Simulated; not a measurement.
The calculation used DFT PBE, scalar-relativistic, plane waves, PAW. All cells share a 420 eV cutoff and Γ-centred k meshes spaced at most about 0.3 Å⁻¹ (about 0.25 or finer for metals, 2π included). No spin polarisation.

Each guess is relaxed in cell and atoms at zero pressure, on a coarse mesh first where it starts far from rest and then on a converged one. The steps can't lower the symmetry of the start, but it can rise. Energies are static (0 K, no zero-point motion).

Two unrelaxed guesses for NaCa2H2:

Guess 1.

```xyz
5
Lattice="4.6312 0.0000 0.0000 -2.3156 4.0107 0.0000 0.0000 0.0000 3.7055" Properties=species:S:1:pos:R:3 pbc="T T T"
Na    0.0000    0.0000    2.4023
Ca    0.0000    2.6738    0.1732
Ca    2.3156    1.3369    0.1732
H     0.0000    2.6738    2.3016
H     2.3156    1.3369    2.3016
```

Guess 2.

```xyz
5
Lattice="4.3148 0.0000 0.0000 0.0000 4.3148 0.0000 0.0000 0.0000 6.3688" Properties=species:S:1:pos:R:3 pbc="T T T"
Na    0.0000    0.0000    0.0000
Ca    0.0000    2.1574    0.0000
Ca    2.1574    0.0000    0.0000
H     0.0000    0.0000    0.9460
H     0.0000    0.0000    5.4228
```

Question: Do they relax into the same structure? If not, which is lower?

Answer: No. Guess 1 ends lower, by 0.76 eV/atom. Guess 1: P6mm at 13.8 Å³/atom → P6/mmm at 30.9 Å³/atom; Guess 2: P4/mmm at 23.7 Å³/atom → P4/mmm at 65.5 Å³/atom. Counting H atoms around Ca and Na (those within 1.25 times the shortest such distance or 1.15 times the sum of covalent radii, 1.27 where that leaves under three; the shortest distance is added where it exceeds 1.18 times the sum of covalent radii), the end of guess 1 has Na 6 from 3.8 Å, Ca 2 and the end of guess 2 has Na 2, Ca 4 from 3.6 Å. End of guess 1. Conventional cell: a = 6.521 Å, c = 4.191 Å. Around Na lie 6 H at 3.76 Å, 2 Na at 4.19 Å and 12 Ca at 4.31 Å; Ca has 2 H at 2.10 Å, 3 Ca at 3.76 Å, 2 Ca at 4.19 Å, 6 H at 4.31 Å and 6 Na at 4.31 Å; around H lie 2 Ca at 2.10 Å, 3 H at 3.76 Å and 3 Na at 3.76 Å. End of guess 2. Conventional cell: a = 6.079 Å, c = 8.859 Å. Around Na lie 2 H at 1.93 Å and 4 Ca at 3.04 Å; Ca is surrounded by 2 Na at 3.04 Å and 4 H at 3.60 Å; H is surrounded by 1 Na at 1.93 Å and 4 Ca at 3.60 Å.

Ends held by symmetry can be saddle points. Even the lowest of the cells shown lies +0.13 eV/atom against the elements. Weakly bound directions are ill-defined at this level, which has no dispersion term (P4/mmm), and this can change margins and order among such cells. With hydrogen, zero-point motion can shift such differences by 10 meV/atom or more. Some types were kept out of the candidates beforehand, so the set may lack a known form.
